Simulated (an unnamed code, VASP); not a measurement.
HgS in VASP and in the unnamed code

```
Hg S
1.0
     3.86782    0.00000    0.00000
    -1.93390    3.34963    0.00000
     0.00000    0.00000    3.51491
Hg S
1 1
Cartesian
  0.0000 0.0000 0.0000
  0.0000 2.2331 1.7575
```

Change from the starting cell: volume scaled by 1.02.

Alike in both runs: task single point; functional PBE; k mesh 8 × 8 × 8; occupations fermi-dirac, width 0.05 eV; no spin polarisation.

```csv
,VASP,unnamed code
version,VASP 6.6.1,unnamed code
potentials or method,"VASP PAW PBE potentials, release 64 (Hg, S)",unnamed-code PAW
plane-wave cutoff (eV),520,420
valence electrons in the cell,18,26
```

The unnamed code gave:

| Property | Result |
| --- | --- |
| gap on the k mesh at the Fermi level (eV) | none |
| pressure (GPa) | -1.1 |
| largest component of the traceless stress (GPa) | 0.47 |

Question: Which values does VASP return?

Answer: gap on the k mesh at the Fermi level (eV): none; pressure (GPa): -0.9; largest component of the traceless stress (GPa): 0.41.

A gap of «none» marks a metal or a gap that the smearing closes. The two sets of potentials don't hold the same shells in valence.

Spin-orbit coupling is left out, which matters for the levels of Hg.

Cost of the runs:

- unnamed code: 2.4 s of wall time on 1 thread of an Intel Xeon at 2.3 GHz, started by `dft run input.yaml --threads 1 --pin off --max-ram 3584MiB --backend cpu --events-out ev --progress --plain --runs-dir out`.

Each time is that of a single run on a shared host, so it is rough. A run may also have computed things that aren't shown. The unnamed code was a development build.
